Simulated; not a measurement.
This KHg3S2 structure is the end of a relaxation. The cell was found from a structure generator's guess, not taken from experiment.

All numbers below come from DFT PBE, scalar-relativistic, plane waves, PAW. Cutoff 420 eV, Γ-centred mesh, Gaussian smearing, no spin polarisation.

```
CELL_PARAMETERS angstrom
0.00000 6.80693 6.80693
6.80693 0.00000 6.80693
6.80693 6.80693 0.00000
ATOMIC_POSITIONS crystal
K 0.75000 0.75000 0.75000
K 0.50000 0.50000 0.50000
Hg 0.12500 0.12500 0.12500
Hg 0.12500 0.12500 0.62500
Hg 0.12500 0.62500 0.12500
Hg 0.62500 0.12500 0.12500
Hg 0.25000 0.25000 0.25000
Hg 0.00000 0.00000 0.00000
S 0.62500 0.62500 0.62500
S 0.62500 0.62500 0.12500
S 0.62500 0.12500 0.62500
S 0.12500 0.62500 0.62500
```

Energies over the elements count from the elements' standard structures at the same level, with no fitted energy shifts. The references include crystalline Hg.

**Question.** What space group does it have?

**Answer.** Fd-3m (No. 227). Conventional cell: a = 13.614 Å. K is surrounded by 4 S at 2.95 Å, 16 Hg at 5.64–5.89 Å and 4 K at 5.89 Å; Hg on a site of symmetry -3m has 2 Hg at 2.95 Å; around Hg on a site of symmetry -43m lie 4 Hg at 2.95 Å; S is surrounded by 2 K at 2.95 Å.

**Question.** How far does it lie from the elements in energy?

**Answer.** +0.52 eV/atom. It can't be a ground state, since the elements alone are lower.

**Question.** Is it a metal?

**Answer.** Yes, bands cross the Fermi level on the 6×6×6 mesh.

The last run used a 6×6×6 mesh for its 12-atom cell and Gaussian smearing of 0.10 eV. These runs have no spin–orbit coupling, which can matter for Hg. The cell is a metal run without spin; a magnetic state may lie lower. The reference form of S is held partly by dispersion forces, which this level lacks. A structure relaxed within its symmetry needn't be a true minimum.

Wall-clock times with 12 atoms in the input, where recorded: PBE single point, 15 s; PBE cell relaxation (2 runs), 2.9 to 3.6 min each. They ran on one thread of AMD EPYC 7B13 (Zen 3). Launch command: `dft run input.yaml --threads 1 --pin off --max-ram 2560MiB --backend cpu --events-out ev --progress --plain --runs-dir out`. Each time covers all that its run computed. The hosts were shared, so the times are rough. The program was a development build.
